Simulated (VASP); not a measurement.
# AlGaN2: density of states with PBE

Crystal: AlGaN2.

```
Al Ga N
1.0
     3.17365    0.00000    0.00000
     0.00000    5.48637    0.00000
     0.00000    0.00000    5.14280
Al Ga N
2 2 4
Direct
  0.00000 0.83446 0.50065
  0.00000 0.16554 0.00065
  0.50000 0.33167 0.50123
  0.50000 0.66833 0.00123
  0.00000 0.15906 0.37159
  0.50000 0.67426 0.38666
  0.00000 0.84094 0.87159
  0.50000 0.32574 0.88666
```

The cell was built by a generator and needn't be a form met in nature.

```
Program                 : VASP 6.6.1
Task                    : density of states
Functional              : PBE
Potentials or basis     : VASP PAW PBE potentials, release 64 (Al, Ga_d, N)
Cutoff                  : 520 eV
k mesh                  : 8 × 6 × 6
Occupations             : gaussian, width 0.03 eV
Spin                    : no spin polarisation
k mesh for the DOS      : 12 × 9 × 9
Occupations for the DOS : tetrahedron
Further INCAR settings  : ALGO = Fast; EDIFF = 1e-07; NBANDS = 36
```

| Item | Value |
| --- | --- |
| Valence electrons inside the program's atomic spheres | Al 0.80; Ga 11.81; N 3.79, 3.78 |

Levels at points of the mesh, in eV from the valence-band top:
| k point | band 23 | band 24 | band 25 | band 26 | band 27 | band 28 | band 29 | band 30 |
| --- | --- | --- | --- | --- | --- | --- | --- | --- |
| (0.00, 0.00, 0.00) | -0.55 | -0.05 | 0.00 | 0.00 | 2.85 | 4.95 | 5.58 | 5.94 |
| (0.50, 0.00, 0.00) | -1.83 | -1.78 | -1.59 | -1.56 | 5.76 | 5.80 | 6.96 | 7.30 |

States per cell in windows of 1 eV (zero at the valence-band top; states under -8 eV left out):
```csv
from (eV),total,N5_p,N7_p,N6_p,N8_p,Ga3_s,Ga4_s
-8.0,0.00,0.00,0.00,0.00,0.00,0.00,0.00
-7.0,0.25,0.02,0.02,0.01,0.01,0.03,0.03
-6.0,3.67,0.25,0.25,0.26,0.26,0.37,0.37
-5.0,2.74,0.22,0.22,0.22,0.22,0.09,0.09
-4.0,3.01,0.28,0.28,0.26,0.26,0.06,0.06
-3.0,4.04,0.42,0.42,0.44,0.44,0.03,0.03
-2.0,6.46,0.79,0.79,0.82,0.82,0.03,0.03
-1.0,3.95,0.57,0.57,0.53,0.53,0.00,0.00
0.0,0.00,0.00,0.00,0.00,0.00,0.00,0.00
1.0,0.00,0.00,0.00,0.00,0.00,0.00,0.00
2.0,0.00,0.00,0.00,0.00,0.00,0.00,0.00
3.0,0.10,0.00,0.00,0.00,0.00,0.01,0.01
4.0,0.82,0.03,0.03,0.03,0.03,0.05,0.05
5.0,3.75,0.12,0.12,0.12,0.12,0.18,0.18
6.0,2.98,0.11,0.11,0.13,0.13,0.13,0.13
7.0,3.03,0.16,0.16,0.15,0.15,0.20,0.20
```

It took 2.4 min on 8 MPI ranks on Intel(R) Xeon(R) Platinum 8488C (Sapphire Rapids), with other jobs on the host, peak memory 0.53 GiB a rank.
